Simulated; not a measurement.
# ZnCdTe2: one candidate of a structure search, part 2 of 3

Where does this trial cell of ZnCdTe2 go when cell and atoms are let free?

DFT PBE, scalar-relativistic, plane waves, PAW. The steps go on from the part before.

## 3. Coarse relaxation

Contents of input.yaml:

```yaml
crystal:
  lattice:
    - [4.23991181, 0.0, 0.0]
    - [0.0, 4.23991181, 0.0]
    - [0.0, 0.0, 5.99614078]
  atoms:
    - { symbol: Zn, position: [0.0, 0.0, 0.0] }
    - { symbol: Cd, position: [0.5, 0.5, 0.5] }
    - { symbol: Te, position: [0.5, 0.0, 0.25] }
    - { symbol: Te, position: [0.0, 0.5, 0.75] }
basis:
  ecutwfc: 420
kpoints:
  mp_grid: { grid: [4, 4, 4] }
hamiltonian:
  xc: pbe
scf:
  occupations: { method: gaussian, width: 0.1 }
  lower_state_search: "off"
output:
  forces: true
  stress: true
  eigenvalues: true
relax:
  adjacent_minimum: "off"
  f_tol: 0.04
  max_steps: 70
  cell: { stress_tol: 0.4 }
```

On the command line:

```
> dft run input.yaml --threads 1 --pin off --max-ram 2560MiB --backend cpu --events-out ev --progress --plain --runs-dir out
```

Output:

```text
Warning: RAYON_NUM_THREADS=1 ignored (pool sized by the plan → 1); use --threads N
Engine: dft, x86_64-unknown-linux-gnu
Pseudopotentials: kind: paw
Pseudopotential: Zn, paw, valence charge 12, recommended cutoff 420 eV (normal), Zn.paw
Pseudopotential: Cd, paw, valence charge 20, recommended cutoff 420 eV (normal), Cd.paw
Pseudopotential: Te, paw, valence charge 16, recommended cutoff 420 eV (normal), Te.paw
Functional definition: PBE
  parameter kappa = 0.804
  parameter beta = 0.06672455060314922
  exchange = pbe_x(kappa = kappa, mu = beta*pi^2/3)
  correlation = pbe_c(beta = beta)
Crystal: 4 atoms, lattice volume = 107.792 Å³
Basis set: ecut = 420 eV, 2101 PW (Γ), exchange–correlation on 60×60×90 points (8 copies of the dense FFT grid, shifted against one another)
Bands: 39, of which v1, the nominal top of the filled ones, is band 32 counted from 1 (31 counted from 0)
Symmetry: 8 space group operations
Space group: P-4m2 (ITA 115), of the structure as read, at distance tolerance 4.8e-5 Å
k-points: 18 of 64 (time reversal used)
Non-local potential: Zn, projectors of the file, l = 0: 2, l = 1: 2, l = 2: 3, l = 3: 1
Non-local potential: Cd, projectors of the file, l = 0: 3, l = 1: 2, l = 2: 2, l = 3: 1
Non-local potential: Te, projectors of the file, l = 0: 2, l = 1: 2, l = 2: 2, l = 3: 2
PAW form: soft (Blöchl's): semilocal exchange-correlation on the pseudo side does not see the compensation charge
PAW one-centre angular grid: Zn, 590 points (default); XC on 64 Gauss nodes
PAW one-centre angular grid: Cd, 590 points (default); XC on 64 Gauss nodes
PAW one-centre angular grid: Te, 590 points (default); XC on 64 Gauss nodes
Initial density: superposition of atomic densities (neutral atoms: chi_scale 0, normalization atom), corrected by the library's trained network
Initial wavefunctions: pseudopotential atomic-orbital guess
Functional: x = pbe(κ = 0.804, μ = 0.2195149727645171), c = pbe(β = 0.06672455060314922)
SCF iter   1: F=—  HF=-25534.217380 eV  |F-HF|=—  |Δ(HF+E_count)|=         —  Δρ=8.74e-4  dr2=6.15e-4  ethr=1.77e-3  ⟨swp⟩=7.9  Hψ=3059  notcnv=0
preconditioner: auto → Resta (q_TF=auto, 2.501 Å⁻¹)  ε∞=4.5  [insulator: Δε(μ)=1.446 eV  Ē_g=11.519 eV  σ=0.100 eV  W_gap=1.00  n_scr=28 (ndim 8)  ℏωp=21.5 eV  f_vac=0.108  D(μ)=0.00/eV (n_scr^D=0)  ε∞_Penn≈4.5]
SCF iter   2: F=—  HF=-25534.218102 eV  |F-HF|=—  |Δ(HF+E_count)|=   7.22e-4  Δρ=4.85e-4  dr2=3.13e-4  ethr=9.61e-7  ⟨swp⟩=3.0  Hψ=1729  notcnv=0
SCF iter   3: F=—  HF=-25534.218069 eV  |F-HF|=—  |Δ(HF+E_count)|=   3.25e-5  Δρ=2.49e-4  dr2=8.98e-5  ethr=4.89e-7  ⟨swp⟩=2.0  Hψ=854  notcnv=0
SCF iter   4: F=—  HF=-25534.218066 eV  |F-HF|=—  |Δ(HF+E_count)|=   3.48e-6  Δρ=1.69e-4  dr2=2.50e-5  ethr=1.40e-7  ⟨swp⟩=2.0  Hψ=986  notcnv=0
SCF iter   5: F=—  HF=-25534.218058 eV  |F-HF|=—  |Δ(HF+E_count)|=   7.77e-6  Δρ=4.94e-5  dr2=3.22e-6  ethr=3.90e-8  ⟨swp⟩=2.0  Hψ=853  notcnv=0
SCF iter   6: F=—  HF=-25534.218060 eV  |F-HF|=—  |Δ(HF+E_count)|=   1.79e-6  Δρ=2.73e-5  dr2=8.70e-7  ethr=5.03e-9  ⟨swp⟩=2.1  Hψ=768  notcnv=0
SCF iter   7: F=-25534.218060 eV  HF=-25534.218060 eV  |F-HF|=1.79e-8  |Δ(HF+E_count)|=   4.99e-7  Δρ=7.07e-6  dr2=6.28e-8  ethr=1.56e-10  ⟨swp⟩=8.1  Hψ=3379  notcnv=0
SCF 1 converged in 7 iterations: F = -25534.218060 eV  dr2 = 6.28e-8
relax step   1: F+E_penalty+E_count = -25534.21806008 eV  Δ(F+E_penalty+E_count) = +0.000e0 eV  max|allowed force component| = 1.702e0 eV/Å  Δτ_max = 0.0000 Å  P = +13.043 GPa  Ω = 107.792 Å³  (7 SCF iters, dr2 threshold 1.00e-7 eV, accepted)
Crystal: 4 atoms, lattice volume = 124.317 Å³
Basis set: ecut = 420 eV, 2477 PW (Γ), exchange–correlation on 60×60×90 points (8 copies of the dense FFT grid, shifted against one another)
Initial density: handed on by an earlier stage of this run
Initial wavefunctions: those handed on with the density
iter 1 solved again at ethr=9.08e-5 eV; its pass at ethr=3.10e-3 eV (dr2=5.81e-2 eV) is discarded
SCF iter   1: F=—  HF=-25535.105466 eV  |F-HF|=—  |Δ(HF+E_count)|=         —  Δρ=7.13e-3  dr2=6.03e-2  ethr=9.08e-5  ⟨swp⟩=1.8  Hψ=4055  notcnv=0
preconditioner: auto → Resta (q_TF=auto, 2.442 Å⁻¹)  ε∞=4.4  [insulator: Δε(μ)=0.924 eV  Ē_g=10.873 eV  σ=0.100 eV  W_gap=1.00  n_scr=28 (ndim 8)  ℏωp=20.0 eV  f_vac=0.162  D(μ)=0.00/eV (n_scr^D=0)  ε∞_Penn≈4.4]
SCF iter   2: F=—  HF=-25535.097403 eV  |F-HF|=—  |Δ(HF+E_count)|=   8.06e-3  Δρ=3.61e-3  dr2=1.42e-2  ethr=9.08e-5  ⟨swp⟩=2.9  Hψ=1308  notcnv=0
SCF iter   3: F=—  HF=-25535.099100 eV  |F-HF|=—  |Δ(HF+E_count)|=   1.70e-3  Δρ=1.16e-3  dr2=1.95e-3  ethr=2.23e-5  ⟨swp⟩=3.0  Hψ=1275  notcnv=0
SCF iter   4: F=—  HF=-25535.100220 eV  |F-HF|=—  |Δ(HF+E_count)|=   1.12e-3  Δρ=7.39e-4  dr2=5.15e-4  ethr=3.04e-6  ⟨swp⟩=2.0  Hψ=1004  notcnv=0
SCF iter   5: F=—  HF=-25535.100176 eV  |F-HF|=—  |Δ(HF+E_count)|=   4.37e-5  Δρ=2.68e-4  dr2=1.19e-4  ethr=8.05e-7  ⟨swp⟩=2.2  Hψ=1033  notcnv=0  defer=3
SCF iter   6: F=—  HF=-25535.100237 eV  |F-HF|=—  |Δ(HF+E_count)|=   6.13e-5  Δρ=9.99e-5  dr2=1.67e-5  ethr=1.86e-7  ⟨swp⟩=2.0  Hψ=995  notcnv=0  defer=3
SCF iter   7: F=—  HF=-25535.100270 eV  |F-HF|=—  |Δ(HF+E_count)|=   3.26e-5  Δρ=2.53e-5  dr2=1.16e-6  ethr=2.60e-8  ⟨swp⟩=2.0  Hψ=987  notcnv=0  defer=3
SCF iter   8: F=-25535.100273 eV  HF=-25535.100273 eV  |F-HF|=1.06e-7  |Δ(HF+E_count)|=   2.80e-6  Δρ=6.06e-6  dr2=6.05e-8  ethr=6.25e-10  ⟨swp⟩=9.9  Hψ=3507  notcnv=0
SCF 2 converged in 8 iterations: F = -25535.100273 eV  dr2 = 6.05e-8
relax step   2: F+E_penalty+E_count = -25535.10027288 eV  Δ(F+E_penalty+E_count) = -8.822e-1 eV  max|allowed force component| = 4.228e-1 eV/Å  Δτ_max = 0.1696 Å  P = +2.373 GPa  Ω = 124.317 Å³  energy of the carried Pulay correction = -4.730e-3 eV  (8 SCF iters, dr2 threshold 4.00e-7 eV, accepted)
Crystal: 4 atoms, lattice volume = 132.419 Å³
Basis set: ecut = 420 eV, 2573 PW (Γ), exchange–correlation on 60×60×90 points (8 copies of the dense FFT grid, shifted against one another)
iter 1 solved again at ethr=1.99e-5 eV; its pass at ethr=3.10e-3 eV (dr2=1.27e-2 eV) is discarded
SCF iter   1: F=—  HF=-25535.158193 eV  |F-HF|=—  |Δ(HF+E_count)|=         —  Δρ=3.70e-3  dr2=1.41e-2  ethr=1.99e-5  ⟨swp⟩=2.0  Hψ=4099  notcnv=0
preconditioner: auto → Resta (q_TF=auto, 2.417 Å⁻¹)  ε∞=4.3  [insulator: Δε(μ)=0.711 eV  Ē_g=10.612 eV  σ=0.100 eV  W_gap=1.00  n_scr=36 (ndim 8)  ℏωp=19.4 eV  f_vac=0.173  D(μ)=0.00/eV (n_scr^D=0)  ε∞_Penn≈4.3]
SCF iter   2: F=—  HF=-25535.156227 eV  |F-HF|=—  |Δ(HF+E_count)|=   1.97e-3  Δρ=1.69e-3  dr2=3.41e-3  ethr=1.99e-5  ⟨swp⟩=2.9  Hψ=1252  notcnv=0
SCF iter   3: F=—  HF=-25535.156404 eV  |F-HF|=—  |Δ(HF+E_count)|=   1.77e-4  Δρ=1.10e-3  dr2=1.02e-3  ethr=5.33e-6  ⟨swp⟩=2.1  Hψ=914  notcnv=0
SCF iter   4: F=—  HF=-25535.156201 eV  |F-HF|=—  |Δ(HF+E_count)|=   2.03e-4  Δρ=2.82e-4  dr2=1.36e-4  ethr=1.60e-6  ⟨swp⟩=2.3  Hψ=934  notcnv=0
SCF iter   5: F=—  HF=-25535.156245 eV  |F-HF|=—  |Δ(HF+E_count)|=   4.47e-5  Δρ=1.01e-4  dr2=2.31e-5  ethr=2.12e-7  ⟨swp⟩=2.0  Hψ=1146  notcnv=0
SCF iter   6: F=—  HF=-25535.156277 eV  |F-HF|=—  |Δ(HF+E_count)|=   3.15e-5  Δρ=3.82e-5  dr2=2.42e-6  ethr=3.60e-8  ⟨swp⟩=2.0  Hψ=990  notcnv=0
SCF iter   7: F=-25535.156281 eV  HF=-25535.156281 eV  |F-HF|=4.19e-7  |Δ(HF+E_count)|=   3.78e-6  Δρ=1.48e-5  dr2=2.43e-7  ethr=6.25e-10  ⟨swp⟩=6.9  Hψ=3912  notcnv=0
SCF 3 converged in 7 iterations: F = -25535.156281 eV  dr2 = 2.43e-7
relax step   3: F+E_penalty+E_count = -25535.15628113 eV  Δ(F+E_penalty+E_count) = -5.601e-2 eV  max|allowed force component| = 2.655e-1 eV/Å  Δτ_max = 0.0846 Å  P = -0.306 GPa  Ω = 132.419 Å³  energy of the carried Pulay correction = -6.813e-3 eV  (7 SCF iters, dr2 threshold 4.00e-7 eV, accepted)
Crystal: 4 atoms, lattice volume = 131.067 Å³
Basis set: ecut = 420 eV, 2541 PW (Γ), exchange–correlation on 60×60×90 points (8 copies of the dense FFT grid, shifted against one another)
iter 1 solved again at ethr=1.87e-6 eV; its pass at ethr=3.10e-3 eV (dr2=1.20e-3 eV) is discarded
SCF iter   1: F=—  HF=-25535.167733 eV  |F-HF|=—  |Δ(HF+E_count)|=         —  Δρ=1.09e-3  dr2=1.24e-3  ethr=1.87e-6  ⟨swp⟩=2.4  Hψ=3833  notcnv=0
preconditioner: auto → Resta (q_TF=auto, 2.421 Å⁻¹)  ε∞=4.3  [insulator: Δε(μ)=0.729 eV  Ē_g=10.642 eV  σ=0.100 eV  W_gap=1.00  n_scr=36 (ndim 8)  ℏωp=19.5 eV  f_vac=0.162  D(μ)=0.00/eV (n_scr^D=0)  ε∞_Penn≈4.3]
SCF iter   2: F=—  HF=-25535.167522 eV  |F-HF|=—  |Δ(HF+E_count)|=   2.11e-4  Δρ=5.18e-4  dr2=2.79e-4  ethr=1.87e-6  ⟨swp⟩=3.0  Hψ=1291  notcnv=0
SCF iter   3: F=—  HF=-25535.167490 eV  |F-HF|=—  |Δ(HF+E_count)|=   3.24e-5  Δρ=2.75e-4  dr2=6.02e-5  ethr=4.36e-7  ⟨swp⟩=2.6  Hψ=1203  notcnv=0
SCF iter   4: F=—  HF=-25535.167475 eV  |F-HF|=—  |Δ(HF+E_count)|=   1.46e-5  Δρ=8.19e-5  dr2=8.18e-6  ethr=9.41e-8  ⟨swp⟩=2.9  Hψ=996  notcnv=0
SCF iter   5: F=—  HF=-25535.167476 eV  |F-HF|=—  |Δ(HF+E_count)|=   6.52e-7  Δρ=2.61e-5  dr2=1.13e-6  ethr=1.28e-8  ⟨swp⟩=2.0  Hψ=960  notcnv=0
SCF iter   6: F=-25535.167477 eV  HF=-25535.167477 eV  |F-HF|=1.20e-7  |Δ(HF+E_count)|=   1.06e-6  Δρ=9.11e-6  dr2=1.37e-7  ethr=6.25e-10  ⟨swp⟩=7.4  Hψ=3283  notcnv=0
SCF 4 converged in 6 iterations: F = -25535.167477 eV  dr2 = 1.37e-7
relax step   4: F+E_penalty+E_count = -25535.16747701 eV  Δ(F+E_penalty+E_count) = -1.120e-2 eV  max|allowed force component| = 4.574e-2 eV/Å  Δτ_max = 0.0290 Å  P = +0.035 GPa  Ω = 131.067 Å³  energy of the carried Pulay correction = -6.475e-3 eV  (6 SCF iters, dr2 threshold 4.00e-7 eV, accepted)
Crystal: 4 atoms, lattice volume = 131.060 Å³
iter 1 solved again at ethr=5.71e-8 eV; its pass at ethr=3.10e-3 eV (dr2=3.65e-5 eV) is discarded
SCF iter   1: F=—  HF=-25535.167795 eV  |F-HF|=—  |Δ(HF+E_count)|=         —  Δρ=1.91e-4  dr2=3.95e-5  ethr=5.71e-8  ⟨swp⟩=3.1  Hψ=3384  notcnv=0
preconditioner: auto → Resta (q_TF=auto, 2.421 Å⁻¹)  ε∞=4.3  [insulator: Δε(μ)=0.729 eV  Ē_g=10.642 eV  σ=0.100 eV  W_gap=1.00  n_scr=36 (ndim 8)  ℏωp=19.5 eV  f_vac=0.163  D(μ)=0.00/eV (n_scr^D=0)  ε∞_Penn≈4.3]
SCF iter   2: F=—  HF=-25535.167759 eV  |F-HF|=—  |Δ(HF+E_count)|=   3.60e-5  Δρ=9.14e-5  dr2=8.53e-6  ethr=5.71e-8  ⟨swp⟩=3.0  Hψ=1266  notcnv=0
SCF iter   3: F=—  HF=-25535.167759 eV  |F-HF|=—  |Δ(HF+E_count)|=   1.06e-7  Δρ=4.58e-5  dr2=1.71e-6  ethr=1.33e-8  ⟨swp⟩=2.5  Hψ=1173  notcnv=0
SCF iter   4: F=—  HF=-25535.167759 eV  |F-HF|=—  |Δ(HF+E_count)|=   2.71e-7  Δρ=1.53e-5  dr2=2.53e-7  ethr=2.68e-9  ⟨swp⟩=2.9  Hψ=1015  notcnv=0
SCF iter   5: F=-25535.167759 eV  HF=-25535.167759 eV  |F-HF|=2.94e-8  |Δ(HF+E_count)|=   2.40e-8  Δρ=4.59e-6  dr2=2.96e-8  ethr=2.04e-10  ⟨swp⟩=6.3  Hψ=3021  notcnv=0
SCF 5 converged in 5 iterations: F = -25535.167759 eV  dr2 = 2.96e-8
relax step   5: F+E_penalty+E_count = -25535.16775860 eV  Δ(F+E_penalty+E_count) = -2.816e-4 eV  max|allowed force component| = 3.008e-3 eV/Å  Δτ_max = 0.0053 Å  P = +0.029 GPa  Ω = 131.060 Å³  energy of the carried Pulay correction = -6.473e-3 eV  (5 SCF iters, dr2 threshold 1.31e-7 eV, accepted)
Basis set: ecut = 420 eV, 2541 PW (Γ), exchange–correlation on 64×64×90 points (8 copies of the dense FFT grid, shifted against one another)
Initial wavefunctions: pseudopotential atomic-orbital guess (no wavefunctions were taken with the density)
iter 1 solved again at ethr=4.94e-7 eV; its pass at ethr=3.10e-3 eV (dr2=3.16e-4 eV) is discarded
SCF iter   1: F=—  HF=-25535.152983 eV  |F-HF|=—  |Δ(HF+E_count)|=         —  Δρ=8.65e-4  dr2=4.01e-5  ethr=4.94e-7  ⟨swp⟩=3.2  Hψ=4740  notcnv=0
preconditioner: auto → Resta (q_TF=auto, 2.421 Å⁻¹)  ε∞=4.3  [insulator: Δε(μ)=0.732 eV  Ē_g=10.646 eV  σ=0.100 eV  W_gap=1.00  n_scr=36 (ndim 8)  ℏωp=19.5 eV  f_vac=0.161  D(μ)=0.00/eV (n_scr^D=0)  ε∞_Penn≈4.3]
SCF iter   2: F=—  HF=-25535.168244 eV  |F-HF|=—  |Δ(HF+E_count)|=   1.53e-2  Δρ=4.42e-4  dr2=1.18e-5  ethr=6.27e-8  ⟨swp⟩=2.1  Hψ=1028  notcnv=0
SCF iter   3: F=—  HF=-25535.173821 eV  |F-HF|=—  |Δ(HF+E_count)|=   5.58e-3  Δρ=7.72e-5  dr2=1.49e-6  ethr=1.85e-8  ⟨swp⟩=2.1  Hψ=1028  notcnv=0
SCF iter   4: F=—  HF=-25535.173928 eV  |F-HF|=—  |Δ(HF+E_count)|=   1.07e-4  Δρ=2.79e-5  dr2=2.91e-7  ethr=2.33e-9  ⟨swp⟩=2.0  Hψ=903  notcnv=0
SCF iter   5: F=—  HF=-25535.173943 eV  |F-HF|=—  |Δ(HF+E_count)|=   1.47e-5  Δρ=8.67e-6  dr2=6.60e-8  ethr=4.54e-10  ⟨swp⟩=2.0  Hψ=923  notcnv=0
SCF iter   6: F=—  HF=-25535.173944 eV  |F-HF|=—  |Δ(HF+E_count)|=   1.54e-6  Δρ=2.81e-6  dr2=1.70e-8  ethr=1.03e-10  ⟨swp⟩=2.0  Hψ=967  notcnv=0
SCF iter   7: F=-25535.173944 eV  HF=-25535.173944 eV  |F-HF|=1.52e-9  |Δ(HF+E_count)|=   9.54e-8  Δρ=7.23e-7  dr2=8.14e-10  ethr=4.00e-12  ⟨swp⟩=3.7  Hψ=2841  notcnv=0
SCF 6 converged in 7 iterations: F = -25535.173944 eV  dr2 = 8.14e-10
relax step   6: F+E_penalty+E_count = -25535.17394449 eV  Δ(F+E_penalty+E_count) = -6.186e-3 eV  max|allowed force component| = 4.311e-3 eV/Å  Δτ_max = 0.0000 Å  P = +0.050 GPa  Ω = 131.060 Å³  stress off target by 5.08e-2 GPa  SCF on the basis re-selected at this cell (its energy is not comparable with the rows above)  (7 SCF iters)
basis re-selected at this cell: Δ(F+E_penalty+E_count) = -6.186e-3 eV, ΔP = +0.021 GPa vs the last step (what re-selecting the basis moved, of the pressure what is left beyond the Pulay correction that the steps carried, after the strain that the cell walked since its last selection, with what the two solves' SCF thresholds leave and, on support functions, any second-order correction that the steps lacked; it is no measure of the basis error at this ecutwfc). The dense FFT grid was sized anew with the basis: this SCF ran on 32×32×45 points, the steps before it on 30×30×45, so part of this shift can come from that change (see relax.cell in the input reference). This SCF's stress stands 5.08e-2 GPa from its target on what of the cell is left free (relax.cell.stress_tol is 4.00e-1 GPa) and its largest allowed force component is 4.31e-3 eV/Å (relax.f_tol is 4.00e-2 eV/Å): within both
SCF converged after 7 iterations
Free energy (F): -25535.173944 eV
Harris-Foulkes:  -25535.173944 eV  (|F-HF|=1.52e-9)
Internal energy: -25535.173944 eV  (E = F + TS)
E sigma→0 (E₀):  -25535.173944 eV
Fermi energy:    6.989575 eV
--- Per-component energies (eV) ---
  E_band       = -1093.980168
  E_kinetic    = 995.523037
  E_local      = -8923.694184  (includes V_loc(G=0)·N_el)
  E_nonlocal   = 27.350599
  E_hartree    = 4493.116002
  E_xc         = -561.210568
  E_vxc        = -480.117821  (∫ρ·V_xc dr)
  E_paw        = -15237.111079  (= ΣΔE_a)
  E_vpaw       = -1699.273861  (= ΣTr[D̂ρ^β])
  E_aug_tail   = -0.000738  (compensation charges beyond the density's cutoff)
  E_ewald      = -6329.147013
  E_smearing   = -0.000000  (= −TS)
  E_closure    = -0.000000  (closes the sum)
  Σ components = -25535.173944   (vs F -25535.173944, Δ=0.00e0)
--- Forces (eV/Å), atoms counted from 1 ---
  atom   1  Zn     0.00000000    -0.00000000    -0.00000000
  atom   2  Cd     0.00000000    -0.00000000    -0.00000000
  atom   3  Te    -0.00000000     0.00000000    -0.00431127
  atom   4  Te    -0.00000000     0.00000000     0.00431127
  max |Σ_I F_I| component: 8.33e-17 eV/Å
--- Stress (GPa, compression-positive) ---
        0.049027      -0.000000      -0.000000
       -0.000000       0.049027      -0.000000
       -0.000000      -0.000000       0.050813
  P = ⅓ Tr σ = 0.0496 GPa (0.496 kbar)
--- Band table (eV; the first three rows and the last of 18) ---
  k-point 0: bands = ["-95.4486", "-56.5137", "-56.5137", "-56.5043", "-29.3997", "-29.3997", "-29.3970", "-29.3969", "-29.3905", "-29.3905", "-29.3847", "-29.3845", "-29.3833", "-29.3827", "-4.5767", "-3.8040", "-1.4987", "-1.4987", "-1.3837", "-1.3250", "-1.2897", "-0.0278", "-0.0278", "0.0432", "0.1202", "0.1584", "2.2242", "4.7122", "4.7122", "6.5482", "6.6204", "6.6204", "7.3495", "9.0513", "9.2717", "11.1821", "11.1821", "11.1826", "13.9223"]
  k-point 1: bands = ["-95.4486", "-56.5137", "-56.5137", "-56.5043", "-29.3997", "-29.3997", "-29.3970", "-29.3969", "-29.3905", "-29.3905", "-29.3847", "-29.3845", "-29.3832", "-29.3827", "-4.4897", "-3.9011", "-1.4997", "-1.4997", "-1.3860", "-1.3486", "-1.3249", "-0.0314", "-0.0314", "0.0356", "0.0968", "0.1202", "2.7209", "4.9060", "4.9060", "5.2904", "6.2584", "6.2584", "8.5539", "9.0965", "9.6614", "10.6298", "11.7621", "11.7621", "14.0718"]
  k-point 2: bands = ["-95.4486", "-56.5137", "-56.5137", "-56.5043", "-29.3997", "-29.3997", "-29.3969", "-29.3969", "-29.3905", "-29.3905", "-29.3847", "-29.3846", "-29.3832", "-29.3828", "-4.3528", "-4.0488", "-1.5006", "-1.5006", "-1.4156", "-1.3763", "-1.3249", "-0.0350", "-0.0350", "0.0146", "0.0674", "0.1201", "3.8419", "3.8874", "5.2721", "5.2721", "5.7463", "5.7463", "9.0445", "9.5685", "10.0874", "10.1614", "12.9296", "12.9296", "13.1111"]
  k-point 17: bands = ["-95.4486", "-56.5138", "-56.5138", "-56.5043", "-29.4004", "-29.3994", "-29.3961", "-29.3961", "-29.3910", "-29.3904", "-29.3839", "-29.3839", "-29.3832", "-29.3832", "-3.8345", "-3.8345", "-1.4050", "-1.4031", "-1.3425", "-1.1702", "-1.1702", "0.0203", "0.0521", "0.0979", "0.2131", "0.2131", "1.9387", "2.7357", "4.1561", "4.3495", "4.4352", "4.4352", "10.7588", "10.9041", "11.4190", "11.4190", "12.2164", "12.2164", "12.9097"]
--- Relaxed structure (5 steps of the walk, 5 accepted, 1 SCFs on fresh bases) ---
  F+E_penalty+E_count = -25535.17394449 eV   max|allowed force component| = 4.311e-3 eV/Å   (the final SCF, on the basis selected at the relaxed cell)
  cell:  # Å, volume = 131.0605 Å³
    - [4.529235422518583, 4.289521297891344e-34, 1.6383863909265552e-17]
    - [3.174245760439595e-33, 4.529235422518583, 1.1152755374517496e-33]
    - [2.3170282525361635e-17, 1.5772377895404512e-33, 6.38883950322038]
  atoms:
    - { symbol: Zn, position: [1.1401379031069897e-32, -1.470596199724653e-33, 5.786133246780789e-19] }
    - { symbol: Cd, position: [0.5, 0.5, 0.49999999999999994] }
    - { symbol: Te, position: [0.5, -5.621197829063346e-34, 0.23010769039921172] }
    - { symbol: Te, position: [-7.808191316030961e-19, 0.5, 0.769892309600788] }
```

Run time: 59 s. Hardware: 1 thread of Intel Xeon at 2.70GHz, shared host; peak memory 0.43 GiB.

Step by step:

```
step  E - E(step 1) (eV/cell)  largest force component (eV/Å)  pressure (GPa)  volume (Å³)
   1                   0.0000                          1.7015           13.04       107.79
   2                  -0.8822                          0.4228            2.37       124.32
   3                  -0.9382                          0.2655           -0.31       132.42
   4                  -0.9494                          0.0457            0.03       131.07
   5                  -0.9497                          0.0030            0.03       131.06
   6                  -0.9559                          0.0043            0.05       131.06
```

Step 1 is the start. Step 6 repeats the geometry before it on a plane-wave basis chosen anew for that cell, so its energy need not be comparable with the rows above.

|  | before | after | change |
| --- | --- | --- | --- |
| a (Å) | 4.240 | 4.529 | +6.8 % |
| b (Å) | 4.240 | 4.529 | +6.8 % |
| c (Å) | 5.996 | 6.389 | +6.5 % |
| volume (Å³/atom) | 26.95 | 32.77 | +21.6 % |
| shortest distance (Å) | 2.596 | 2.700 | +4.0 % |
| space group (0.01 Å) | P-4m2 | P-4m2 | same |

The run keeps the 8 symmetry operations of the start, so it could not have lowered the symmetry.

(Continued in part 3 of 3.)
